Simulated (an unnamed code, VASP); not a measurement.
# ZnO (ZnO (10-10), 8 units) in two plane-wave programs, part 2 of 2

Wanted: the spread between two codes on one cell, functional and k mesh. Of the first pair: The structure shown is the start of the unnamed-code relaxation below; VASP solves that cell, so the two are compared at the walk's first step.

VASP 6.6.1 and the unnamed code.

So far. Step 4 (Comparison): The forces differ by 14 meV/Å r.m.s., which is 4.1 % of the r.m.s. force of 0.335 eV/Å (both taken over all components). Where the cell holds vacuum, a pressure given here is an average over it and none of the material. Step 5 (unnamed code: relaxation, PBE): This is the run of step 2 again, met here at its other cell.

## 6. VASP: single point, PBE, relaxed atoms in a fixed cell, pair 2

Level of this step: PBE; plane waves and PAW (Zn, O) (VASP).

The same cell, functional and mesh now go to VASP, with its own data sets.

Input file INCAR:

```
SYSTEM = ZnO
PREC = Accurate
ENCUT = 520
EDIFF = 1E-06
NELM = 120
ISMEAR = 0
SIGMA = 0.01
LREAL = Auto
ALGO = Normal
GGA = PE
NBANDS = 168
LORBIT = 11
LWAVE = .FALSE.
LCHARG = .FALSE.
ISIF = 2
LDIPOL = .TRUE.
IDIPOL = 3
DIPOL = 0.5 0.5 0.5
LVHAR = .TRUE.
LASPH = .TRUE.
GGA_COMPAT = .FALSE.
EFERMI = MIDGAP
NELMDL = -8
KPAR = 4
```

Input file POSCAR:

```
ZnO
1.0
    3.2500000000      0.0000000000      0.0000000000
    0.0000000000      5.2100000000      0.0000000000
    0.0000000000      0.0000000000     38.6402721235
Zn O
16 16
Direct
    0.0000000000      0.0361517647      0.2355691544
    0.5000000000      0.4983429281      0.2489203622
    0.5000000000      0.0005360704      0.3029986110
    0.0000000000      0.4937090426      0.3256469428
    0.0000000000      0.9966545976      0.3762061315
    0.5000000000      0.4953503899      0.4006179298
    0.5000000000      0.9959778029      0.4503707531
    0.0000000000      0.4957607215      0.4752045906
    0.0000000000      0.9957607216      0.5247954105
    0.5000000000      0.4959778029      0.5496292480
    0.5000000000      0.9953503899      0.5993820714
    0.0000000000      0.4966545976      0.6237938696
    0.0000000000      0.9937090426      0.6743530584
    0.5000000000      0.5005360704      0.6970013901
    0.5000000000      0.9983429280      0.7510796389
    0.0000000000      0.5361517647      0.7644308467
    0.0000000000      0.3866730179      0.2264732402
    0.5000000000      0.8794861945      0.2526285602
    0.5000000000      0.3809052334      0.3004912644
    0.0000000000      0.8784592096      0.3270151106
    0.0000000000      0.3797623134      0.3752496854
    0.5000000000      0.8791903394      0.4012671032
    0.5000000000      0.3795802015      0.4498421511
    0.0000000000      0.8794601722      0.4756647205
    0.0000000000      0.3794601723      0.5243352806
    0.5000000000      0.8795802016      0.5501578501
    0.5000000000      0.3791903394      0.5987328979
    0.0000000000      0.8797623134      0.6247503158
    0.0000000000      0.3784592096      0.6729848906
    0.5000000000      0.8809052334      0.6995087368
    0.5000000000      0.3794861945      0.7473714409
    0.0000000000      0.8866730179      0.7735267610
```

Input file KPOINTS:

```
Automatic mesh
0
Gamma
8 6 1
0 0 0
```

PAW data sets: Zn and O (PBE family, release 64).

The run is started by

```sh
> mpirun -np 4 vasp_std
```

The program printed:

```text
[... set-up lines as in an earlier step ...]
 entering main loop
       N       E                     dE             d eps       ncg     rms          rms(c)
DAV:   1     0.365910446211E+04    0.36591E+04   -0.13085E+05  6776   0.211E+03
DAV:   2     0.720049755691E+03   -0.29391E+04   -0.27990E+04  6864   0.564E+02
DAV:   3    -0.661617296889E+02   -0.78621E+03   -0.75560E+03  7264   0.254E+02
DAV:   4    -0.165131812091E+03   -0.98970E+02   -0.97678E+02  7480   0.901E+01
[...]
DAV:  31    -0.140869037968E+03   -0.29437E-05   -0.11386E-07  4384   0.363E-03    0.870E-04
DAV:  32    -0.140869040113E+03   -0.21448E-05   -0.16221E-07  4480   0.172E-03    0.773E-04
DAV:  33    -0.140869040480E+03   -0.36725E-06   -0.27092E-08  4448   0.101E-03
   1 F= -.14086904E+03 E0= -.14086904E+03  d E =0.000000E+00
```

Parts of OUTCAR (step 6):

```text
  Total        9.8656164     11.4145506      1.9125887      0.0000000      0.0000000      0.0000000
  in kB       24.1586992     27.9516943      4.6835042      0.0000000      0.0000000      0.0000000
  external PRESSURE =      18.9312993 kB  Pullay stress =       0.0000000 kB

 POSITION                                       TOTAL-FORCE (eV/Angst)
 -----------------------------------------------------------------------------------
      0.00000      0.18835      9.10246         0.000000     -0.050425     -0.030474
      1.62500      2.59637      9.61835         0.000000      0.004224      0.026346
      1.62500      0.00279     11.70795         0.000000     -0.005610     -0.014480
      0.00000      2.57222     12.58309         0.000000     -0.000175      0.009809
      0.00000      5.19257     14.53671         0.000000     -0.002139     -0.002967
      1.62500      2.58078     15.47999         0.000000     -0.001986      0.005689
      1.62500      5.18904     17.40245         0.000000     -0.002322     -0.003951
      0.00000      2.58291     18.36203         0.000000     -0.003242      0.004054
      0.00000      5.18791     20.27824         0.000000     -0.003242     -0.004054
      1.62500      2.58404     21.23782         0.000000     -0.002322      0.003951
      1.62500      5.18578     23.16029         0.000000     -0.001986     -0.005689
      0.00000      2.58757     24.10356         0.000000     -0.002139      0.002967
      0.00000      5.17722     26.05719         0.000000     -0.000175     -0.009809
      1.62500      2.60779     26.93232         0.000000     -0.005610      0.014480
[...]
-----------------------------------------------------------------------------------
    total drift:                                0.000000     -0.024829     -0.000172

  FREE ENERGIE OF THE ION-ELECTRON SYSTEM (eV)
  ---------------------------------------------------
  free  energy   TOTEN  =      -140.8690404801 eV

  energy  without entropy=     -140.8690404801  energy(sigma->0) =     -140.86904048

[... 2 parts as in an earlier step ...]

[... 1 further part left out ...]
[key lines of the parts left out:]
E-fermi :  -1.2646
```

## 7. Differences

Compared:

| quantity | unnamed code | VASP | difference |
| --- | --- | --- | --- |
| gap on the k mesh (eV) | 0.705 | 0.689 | +0.016 |

Forces on 7 of the 32 atoms, those with the largest forces and the largest differences (eV/Å; atoms numbered as in POSCAR):

| atom | unnamed code x, y, z | VASP x, y, z |
| --- | --- | --- |
| Zn1 | 0.000, 0.000, 0.000 | 0.000, -0.050, -0.030 |
| Zn16 | 0.000, 0.000, 0.000 | 0.000, -0.050, 0.030 |
| O17 | 0.000, 0.000, 0.000 | 0.000, 0.069, -0.086 |
| O19 | 0.000, 0.000, 0.000 | 0.000, 0.018, -0.034 |
| O30 | 0.000, 0.000, 0.000 | 0.000, 0.018, 0.034 |
| O31 | 0.000, 0.000, 0.000 | 0.000, -0.030, -0.017 |
| O32 | 0.000, 0.000, 0.000 | 0.000, 0.069, 0.086 |

The forces differ by 20 meV/Å r.m.s., where the r.m.s. force is 0.000 eV/Å in the unnamed code and 0.020 eV/Å in VASP: the atoms lie near their places of rest in the unnamed code, so a percentage would say little (all taken over all components). A gap on the mesh is an upper bound, since the band edges may lie between its points. Where the cell holds vacuum, a pressure given here is an average over it and none of the material.

## 8. What came out

```
r.m.s. force difference (single point, PBE, start cell, pair 1)                    : 4.1 % of the r.m.s. force
r.m.s. force difference (single point, PBE, relaxed atoms in a fixed cell, pair 2) : 20 meV/Å
```

**Reading.** The r.m.s. force difference is 20 meV/Å (single point, PBE, relaxed atoms in a fixed cell, pair 2), beyond the 12 meV/Å picked in this series as the mark of a large difference. What causes the difference of the single point, PBE, start cell, pair 1 pair stays open here. What causes the difference of the single point, PBE, relaxed atoms in a fixed cell, pair 2 pair stays open here. How closely two codes agree says nothing of how well the functional describes the real material.

[Lines on the potential files, build, host, timing and source positions are cut from VASP's logs without a mark.]

[Logs are printed without paths, hosts, clocks, repeated set-up lines and the standing remarks that a program may print on its own settings, such as how far it seeks lower states.]

[Hosts, paths, dates, database ids (printed as entryN), source tags and the programs' standing remarks are cut or masked in the printed files.]

[VASP runs that did not converge can be left out without a line of their own.]
